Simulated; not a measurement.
Method: DFT PBE, scalar-relativistic, plane waves, PAW. All cells share a 420 eV cutoff and Γ-centred k meshes spaced at most about 0.3 Å⁻¹ (about 0.25 or finer for metals, 2π included). No spin polarisation.

All energies are static (0 K, no zero-point motion).

Question: Which of these relaxed structures of ScAl2Sb2As is the lowest in energy?
A.

```cif
data_structure
_symmetry_space_group_name_H-M 'P6/mmm'
_symmetry_Int_Tables_number 191
_cell_length_a 5.3319
_cell_length_b 5.3319
_cell_length_c 5.6810
_cell_angle_alpha 90.000
_cell_angle_beta 90.000
_cell_angle_gamma 120.000
_cell_volume 139.87
loop_
_atom_site_label
_atom_site_type_symbol
_atom_site_symmetry_multiplicity
_atom_site_Wyckoff_symbol
_atom_site_fract_x
_atom_site_fract_y
_atom_site_fract_z
_atom_site_occupancy
Sc1 Sc 1 a 0.00000 0.00000 0.00000 1
Al1 Al 2 c 0.33333 0.66667 0.00000 1
Sb1 Sb 2 d 0.33333 0.66667 0.50000 1
As1 As 1 b 0.00000 0.00000 0.50000 1
```

B.

```cif
data_structure
_symmetry_space_group_name_H-M 'Cmmm'
_symmetry_Int_Tables_number 65
_cell_length_a 6.4028
_cell_length_b 9.2724
_cell_length_c 5.1443
_cell_angle_alpha 90.000
_cell_angle_beta 90.000
_cell_angle_gamma 90.000
_cell_volume 305.42
loop_
_atom_site_label
_atom_site_type_symbol
_atom_site_symmetry_multiplicity
_atom_site_Wyckoff_symbol
_atom_site_fract_x
_atom_site_fract_y
_atom_site_fract_z
_atom_site_occupancy
Sc1 Sc 2 d 0.00000 0.00000 0.50000 1
Al1 Al 4 j 0.50000 0.85112 0.50000 1
Sb1 Sb 4 e 0.25000 0.25000 0.00000 1
As1 As 2 a 0.00000 0.00000 0.00000 1
```

C.

```cif
data_structure
_symmetry_space_group_name_H-M 'P4/mmm'
_symmetry_Int_Tables_number 123
_cell_length_a 5.4520
_cell_length_b 5.4520
_cell_length_c 5.6420
_cell_angle_alpha 90.000
_cell_angle_beta 90.000
_cell_angle_gamma 90.000
_cell_volume 167.70
loop_
_atom_site_label
_atom_site_type_symbol
_atom_site_symmetry_multiplicity
_atom_site_Wyckoff_symbol
_atom_site_fract_x
_atom_site_fract_y
_atom_site_fract_z
_atom_site_occupancy
Sc1 Sc 1 b 0.00000 0.00000 0.50000 1
Al1 Al 2 e 0.00000 0.50000 0.50000 1
Sb1 Sb 2 h 0.50000 0.50000 0.75303 1
As1 As 1 a 0.00000 0.00000 0.00000 1
```

D.

```cif
data_structure
_symmetry_space_group_name_H-M 'Cmmm'
_symmetry_Int_Tables_number 65
_cell_length_a 7.8397
_cell_length_b 9.6923
_cell_length_c 4.1073
_cell_angle_alpha 90.000
_cell_angle_beta 90.000
_cell_angle_gamma 90.000
_cell_volume 312.09
loop_
_atom_site_label
_atom_site_type_symbol
_atom_site_symmetry_multiplicity
_atom_site_Wyckoff_symbol
_atom_site_fract_x
_atom_site_fract_y
_atom_site_fract_z
_atom_site_occupancy
Sc1 Sc 2 a 0.00000 0.00000 0.00000 1
Al1 Al 4 f 0.25000 0.75000 0.50000 1
Sb1 Sb 4 i 0.50000 0.78975 0.00000 1
As1 As 2 c 0.50000 0.00000 0.50000 1
```

Answer: A. The next of these, B, lies 64 meV/atom higher. Forms: A P6/mmm; B Cmmm; D Cmmm; C P4/mmm. Counting As or Sb atoms around Al and Sc (for each partner element, those within 1.25 times its shortest distance or 1.15 times the sum of covalent radii, where it is the nearest in units of that sum or under 1.3; a plus sign parts groups by distance over the sum of covalent radii; the shortest distance is added where it exceeds 1.18 times the sum of covalent radii): A has Sc 2, Al 2; B has Sc 2+8, Al 4 from 3.2 Å; D has Sc 2, Al 4+2; C has Sc 2, Al 4 from 3.1 Å. C holds Sb–Sb chains (shortest 2.79 Å) (bonds between like non-metal atoms; other contacts aren't counted). All come from invented guesses. The lowest form computed isn't among them: it has space group P-3m1 (No. 164), 21.5 Å³/atom and lies 151 meV/atom below the best shown. Even the lowest of the cells shown lies +0.05 eV/atom against the elements.

Spin–orbit coupling, which can matter for Sb, is left out. Cells relaxed within their symmetry can be saddle points. Some structure types and database cells were kept out of the candidates from the start, so a known form may be missing.
